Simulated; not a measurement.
# InBi: the cell at several levels of theory

The task here is to estimate one member of a computed series from the others.

The runs shown are made with an electronic-structure code. PAW datasets, plane waves, zero pressure. Spin-unpolarised throughout. Whether this structure exists isn't addressed.

## The cell

In-plane lattice: a = 4.691 Å, b = 4.691 Å, γ = 120.0°; thickness between the outer nuclei 0.40 Å. In has 3 Bi at 2.74 Å; Bi has 3 In at 2.74 Å.

The structure in full:

```
CELL_PARAMETERS angstrom
4.69089 0.00000 0.00000
-2.34544 4.06243 0.00000
0.00000 0.00000 16.00000
ATOMIC_POSITIONS crystal
In 0.33333 0.66667 0.50000
Bi 0.66667 0.33333 0.52500
```
Periodic in the plane only; c spans the vacuum.

Set-up of the first run:

input.yaml reads:

```yaml
crystal:
  lattice:
    - [4.6908899234, 0.0, 0.0]
    - [-2.3454449617, 4.06242984, 0.0]
    - [0.0, 0.0, 16.0]
  atoms:
    - { symbol: In, position: [0.3333333333, 0.6666666667, 0.5] }
    - { symbol: Bi, position: [0.6666666667, 0.3333333333, 0.525] }
  periodic: [true, true, false]
kpoints:
  mp_grid: { grid: [6, 6, 1] }
hamiltonian:
  xc: pbe
scf:
  occupations: { method: fermi_dirac, width: 0.02 }
relax:
  f_tol: 0.005
  cell: {}
```

Steps of the session up to this table: Relaxation with PBE; Relaxing with r2SCAN; Relaxing with PBEsol; Relaxation with LDA; Relaxing with HSE06.

One of the session's tables, all rows but one given; the rest of the session is left out.

| level | a (Å) | area (Å²/atom) |
| --- | --- | --- |
| PBE | 4.810 | 10.020 |
| r2SCAN | 4.749 | 9.765 |
| PBEsol | 4.723 | 9.661 |
| LDA | ? | ? |
| HSE06 | 4.740 | 9.730 |

**Question.** Estimate the row for LDA.

As computed: a (Å): 4.673; area (Å²/atom): 9.458. In the column «a (Å)» it is the lowest.

The first relaxation changed the area by +5.2 % from the start. LDA gives the smallest cell and PBE the largest; they differ by 5.9 % in area, a mean of 2.9 % in length.

Limits of these values: Warnings in the runs' records: band table not solved further, slab cell height set.

Wall-clock times with 2 atoms in the input: PBEsol relaxation, 40 s; r2SCAN relaxation, 42 s; LDA relaxation, 46 s; PBE relaxation, 63 s; HSE06 relaxation, 2.7 min. They ran on one NVIDIA H100 GPU, with 2 threads of AMD EPYC 7R13 (Zen 3). This isn't a like-for-like benchmark. The hosts were shared, and the program was a development build.
